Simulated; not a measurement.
# What DFT gives for TaPbO3

```xyz
10
Lattice="2.8922 5.0095 0.0000 -2.8922 5.0095 0.0000 0.0000 -3.3396 5.1563" Properties=species:S:1:pos:R:3 pbc="T T T"
Pb    0.0000    0.0000    4.3437
Pb    0.0000    6.6793    1.7655
Ta    0.0000    0.0000    0.0139
Ta    0.0000    3.3396    2.5921
O    -0.7069    1.7201    1.0797
O     1.7560    3.5372    1.0797
O    -1.0491    4.7616    1.0797
O    -1.8431    3.0918    3.6579
O     0.7069    5.0597    3.6579
O     1.1362    1.8674    3.6579
```

Level: r2SCAN, no spin polarisation; 500 eV; 7×7×7 Γ-centred mesh; fermi-dirac occupations (width 0.0514 eV); the program, fixed geometry.

(1) How is the charge shared?

(2) Where is the largest force?

(3) Is the cell too large or too small?

(4) What do density and ELF say about some of the short contacts?

(5) Is there a gap?

(6) Is it stable against the elements?

Origin: a known structure type with other elements, at an estimated volume, so it need not be a known compound. Caveats: many states at the Fermi level without spin polarisation, so a magnetic state may lie lower; atoms or cell far from equilibrium.

## Answers

(1) Bader charges in e: Ta +2.47, Pb +1.42, O -1.30. In the mean Ta gives up most and O takes most.

(2) The largest is on O5 (and as large on other atoms): 2.98 eV/Å, components (2.83, -0.92, -0.06). It makes 55° with the line to a nearest neighbour, Ta3 at 2.14 Å.

(3) The pressure is -11.1 GPa (compression positive), so with the atoms held at these fractions the cell would first shrink; the forces are large, so a full relaxation may end otherwise. The principal stresses -16.0, -8.7, -8.7 GPa differ, so its shape would change too.

(4) Ta–O at 2.14 Å: least valence density 0.59 e/Å³ and ELF 0.22 there. Pb–O at 2.29 Å: least valence density 0.45 e/Å³ and ELF 0.17 there. These are pseudo-fields; inside the PAW spheres they differ from the all-electron ones.

(5) It is a metal, with about 8.2 states/eV a cell as the mean within 0.25 eV of the Fermi level, mostly Ta d (86 %).

(6) -1.67 eV an atom against the elements' usual phases (free molecules for gases, crystals otherwise, with no correction for O₂ or N₂), so it is bound against them; other compounds may still compete. Relaxing would lower it.

The run behind this (10 atoms in its input) took 2.3 min of wall time on one thread (processor not recorded). The program was a development build.
